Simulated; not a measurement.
Computed with DFT PBE, scalar-relativistic, plane waves, PAW. Settings: cutoff 420 eV, Γ-centred meshes spaced at most about 0.3 Å⁻¹ (2π included), Gaussian smearing. No spin polarisation.

These are static total energies at zero pressure.

Question: Order these relaxed structures of SnGe₃O₄ by energy, lowest first, with the energy over the lowest of them.
A.

Space group I4mm (No. 107). a = 5.208 Å, b = 5.208 Å, c = 9.511 Å, α = 90.00°, β = 90.00°, γ = 90.00°
```json
{"atom": "Sn", "site": "2a", "symmetry": "4mm", "x": "0.0000", "y": "0.0000", "z": "0.3784"}
{"atom": "Ge", "site": "4b", "symmetry": "2mm.", "x": "0.0000", "y": "0.5000", "z": "0.1403"}
{"atom": "Ge", "site": "2a", "symmetry": "4mm", "x": "0.5000", "y": "0.5000", "z": "0.3534"}
{"atom": "O", "site": "8c", "symmetry": "..m", "x": "0.7459", "y": "0.2541", "z": "0.2469"}
```

B.

Space group P1 (No. 1). a = 5.077 Å, b = 5.668 Å, c = 6.353 Å, α = 107.39°, β = 112.82°, γ = 91.21°
```
atom  site  symmetry       x       y       z
  Sn    1a         1  0.4076  0.4134  0.7453
  Ge    1a         1  0.6901  0.0833  0.2806
  Ge    1a         1  0.0908  0.5894  0.2818
  Ge    1a         1  0.8082  0.9054  0.7085
   O    1a         1  0.9112  0.8479  0.4290
   O    1a         1  0.4642  0.6629  0.5621
   O    1a         1  0.0116  0.3462  0.4203
   O    1a         1  0.6163  0.1515  0.5725
```

Answer: B (0 meV/atom), A (101 meV/atom). Counting O atoms around Ge and Sn (those within 1.25 times the shortest such distance or 1.15 times the sum of covalent radii, 1.27 where that leaves under three): B has Sn 3, Ge 3; A has Sn 4, Ge 4. Origin: A, invented; B, invented, then shaken at random and relaxed again. Shaken at random and relaxed again, A falls into B, 101 meV/atom lower, so it is a saddle point or a shallow minimum.

Weakly bound directions are ill-defined at this level, which has no dispersion term (P1, I4mm), and this can change margins and order among such cells. Cells without such a test can be saddle points. Some structure types and database cells were kept out of the candidates from the start, so a known form may be missing.
